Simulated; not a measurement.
# Structure search: one AlCu₃N₄ candidate

The calculation used DFT PBE, scalar-relativistic, plane waves, PAW. Cutoff 420 eV, Gaussian smearing, Γ-centred meshes. Cell and atoms relax first on a coarse mesh, the cell is then made exact in the group found at 0.06 to 0.08 Å, and last on a converged mesh; the steps can't lower the symmetry of their start. Collinear spin, starting moments Cu 1.0 (×3) μB; the moments died out early, so the last step has no spin.

The cell of AlCu₃N₄ is invented: random cell by space group and Wyckoff sites (P4mm, No. 99). The dimensions are guesses.

```cif
data_structure
_symmetry_space_group_name_H-M 'P 1'
_symmetry_Int_Tables_number 1
_cell_length_a 4.2571
_cell_length_b 4.2571
_cell_length_c 5.8708
_cell_angle_alpha 90.000
_cell_angle_beta 90.000
_cell_angle_gamma 90.000
_cell_volume 106.39
loop_
_atom_site_label
_atom_site_type_symbol
_atom_site_fract_x
_atom_site_fract_y
_atom_site_fract_z
_atom_site_occupancy
Al1 Al 0.50000 0.50000 0.47922 1
Cu1 Cu 0.50000 0.00000 0.91633 1
Cu2 Cu 0.00000 0.50000 0.91633 1
Cu3 Cu 0.00000 0.00000 0.39819 1
N1 N 0.50000 0.50000 0.01854 1
N2 N 0.50000 0.00000 0.40571 1
N3 N 0.00000 0.50000 0.40571 1
N4 N 0.00000 0.00000 0.03828 1
```

Formation energies are uncorrected and refer to the elements' standard structures at the same level (N₂ as a molecule).

Question: Where does the relaxation end?

Answer: The symmetry goes from P4mm (No. 99) to Pm-3m (No. 221). The volume per atom shrinks by 33.0 %, from 13.3 to 8.9 Å³. The shortest distance goes from 2.11 Å (Cu–N) to 2.07 Å (Al–N and Cu–N). Conventional cell: a = 4.145 Å. Al has 6 N at 2.07 Å; around Cu lie 6 N at 2.07 Å; around N on a site of symmetry 4/mmm lie 2 Al at 2.07 Å and 4 Cu at 2.07 Å; N on a site of symmetry m-3m has 6 Cu at 2.07 Å.

```
Al Cu N
1.0
     4.14535    0.00000    0.00000
     0.00000    4.14535    0.00000
     0.00000    0.00000    4.14535
Al Cu N
1 3 4
Direct
  0.50000 0.50000 0.50000
  0.50000 0.00000 0.00000
  0.00000 0.50000 0.00000
  0.00000 0.00000 0.50000
  0.50000 0.50000 0.00000
  0.50000 0.00000 0.50000
  0.00000 0.50000 0.50000
  0.00000 0.00000 0.00000
```

Question: Give its energy and gap.

Answer: The energy over the elements is +0.47 eV/atom and the gap on the 8×8×8 mesh of the 8-atom cell is 0 eV (a metal).

A positive value: parting into the elements would lower its energy.

The last run used Gaussian smearing of 0.10 eV. A later test with randomly moved atoms came back to the same energy, though modes that don't fit the test's cell weren't probed.

Timing: of two of the runs behind this (PBE cell relaxation; inputs of 8 atoms), the shorter took 4.3 min of wall time and the longer 5.5 min, on one thread of AMD EPYC (Zen 3). Launch command: `dft run input.yaml --threads 1 --pin off --max-ram 2560MiB --backend cpu --events-out ev --progress --plain --runs-dir out`. The hosts were shared with other jobs. The program was a development build.
